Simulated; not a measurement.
Computed with DFT PBE, scalar-relativistic, plane waves, PAW. Cutoff 420 eV, Γ-centred meshes of about 0.25 Å⁻¹ or finer for metals and 0.3 Å⁻¹ for insulators (2π included), Gaussian smearing. No spin polarisation.

All energies are static (0 K, no zero-point motion).

Two forms of Nb2Sb3F were relaxed alike.

1.

```cif
data_structure
_symmetry_space_group_name_H-M 'Pmm2'
_symmetry_Int_Tables_number 25
_cell_length_a 2.9842
_cell_length_b 5.1603
_cell_length_c 9.6049
_cell_angle_alpha 90.000
_cell_angle_beta 90.000
_cell_angle_gamma 90.000
_cell_volume 147.91
loop_
_atom_site_label
_atom_site_type_symbol
_atom_site_symmetry_multiplicity
_atom_site_Wyckoff_symbol
_atom_site_fract_x
_atom_site_fract_y
_atom_site_fract_z
_atom_site_occupancy
Nb1 Nb 1 b 0.00000 0.50000 0.91953 1
Nb2 Nb 1 a 0.00000 0.00000 0.61053 1
Sb1 Sb 1 c 0.50000 0.00000 0.88190 1
Sb2 Sb 1 c 0.50000 0.00000 0.35283 1
Sb3 Sb 1 d 0.50000 0.50000 0.65197 1
F1 F 1 d 0.50000 0.50000 0.08324 1
```

2.

```cif
data_structure
_symmetry_space_group_name_H-M 'Fmm2'
_symmetry_Int_Tables_number 42
_cell_length_a 8.4160
_cell_length_b 10.7569
_cell_length_c 6.4592
_cell_angle_alpha 90.000
_cell_angle_beta 90.000
_cell_angle_gamma 90.000
_cell_volume 584.76
loop_
_atom_site_label
_atom_site_type_symbol
_atom_site_symmetry_multiplicity
_atom_site_Wyckoff_symbol
_atom_site_fract_x
_atom_site_fract_y
_atom_site_fract_z
_atom_site_occupancy
Nb1 Nb 8 c 0.00000 0.36028 0.14897 1
Sb1 Sb 4 a 0.00000 0.00000 0.30027 1
Sb2 Sb 8 b 0.25000 0.25000 0.92033 1
F1 F 4 a 0.00000 0.00000 0.86898 1
```

Question: Which would you expect to be lower, and how large is the difference?

Answer: Cell 1 is lower, by 89 meV/atom. Cell 1 has space group Pmm2 (No. 25), 24.7 Å³/atom and no gap on its mesh; cell 2 has space group Fmm2 (No. 42), 24.4 Å³/atom and no gap. Counting Nb or Sb atoms around F (for each partner element, those within 1.25 times its shortest distance or 1.15 times the sum of covalent radii, where it is the nearest in units of that sum or under 1.3), cell 1 and cell 2 both have F 2. Cell 1 holds Sb–Sb chains (shortest 2.98 Å); in cell 2 the shortest Sb–Sb distance is 3.23 Å, near bonding range too. Both come from trial cells of a structure search, whose lowest cell (P-1, 20.3 Å³/atom) lies 80 meV/atom below the lower of the two.

No dispersion correction is applied, so the spacing and binding between layers, chains or molecules are poorly described (Pmm2), and this can change margins and order among such cells. These runs have no spin–orbit coupling, which can matter for Sb. A magnetic state wasn't ruled out in cells without spin, among them Fmm2. Cells relaxed within their symmetry can be saddle points. Some candidate types were left out of the draw beforehand, so a known form may be missing.

Cost: 3 of the runs behind this (PBE cell relaxation; inputs of 6 atoms) took 6 to 13 min of wall time each, on one thread of Intel Xeon Platinum 8259CL (Skylake/Cascade Lake). Launch command: `dft run input.yaml --threads 1 --pin off --max-ram 2560MiB --backend cpu --events-out ev --progress --plain --runs-dir out`. The hosts were shared, so the times are rough. The program was a development build.
